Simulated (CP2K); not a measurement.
## GaF in CP2K: the effect of functional

The system is GaF.

```
Ga F
1.0
     2.88766    0.00000    0.00000
     0.00000    2.88766    0.00000
     0.00000    0.00000    3.91613
Ga F
1 1
Cartesian
  0.0000 0.0000 0.0000
  1.4438 1.4438 1.9581
```

The cell was built by a generator and needn't be a form met in nature.

Alike in all runs:

| Property | Result |
| --- | --- |
| Program | CP2K 2026.2 |
| Task | single point |
| Potentials or basis | POTENTIAL_UZH Ga GTH-PBE-q13, F GTH-PBE-q7; TZVP-MOLOPT-PBE-GTH basis |
| Density cutoff | 14966 eV |
| k mesh | 9 × 9 × 7 |
| Occupations | fermi-dirac, width 0.05 eV |
| Spin | no spin polarisation |

| functional | gap on the mesh (eV) | pressure (GPa) |
| --- | --- | --- |
| LDA | ? | ? |
| PBEsol | 0.32 | -6.9 |
| revPBE | 0.31 | -1.7 |
| WC | 0.33 | -7.0 |
| RPBE | 0.31 | -1.0 |
| SCAN | 0.49 | -6.1 |

What does the run with functional LDA give?

gap on the mesh 0.40 eV; pressure -9.3 GPa.

Caveats: the potentials were made for another functional, which shifts forces and pressure; an odd mesh through Γ misses points on the zone boundary, where band edges often lie; the basis of atomic orbitals isn't converged, which shifts pressures, moduli and gaps.

Runs at the PBE level aren't shown here.

Wall time of the runs with 2 atoms in the input: LDA single point, 58 s; WC single point, 60 s; PBEsol single point, 61 s; revPBE single point, 63 s; RPBE single point, 66 s; SCAN single point, 2 min. They ran on one thread of Arm Neoverse V2. Launch command: `OMP_NUM_THREADS=1 cp2k.psmp -i gaf_scf.inp -o gaf_scf.out`. Each time covers all that its run computed. The hosts were shared with other jobs.
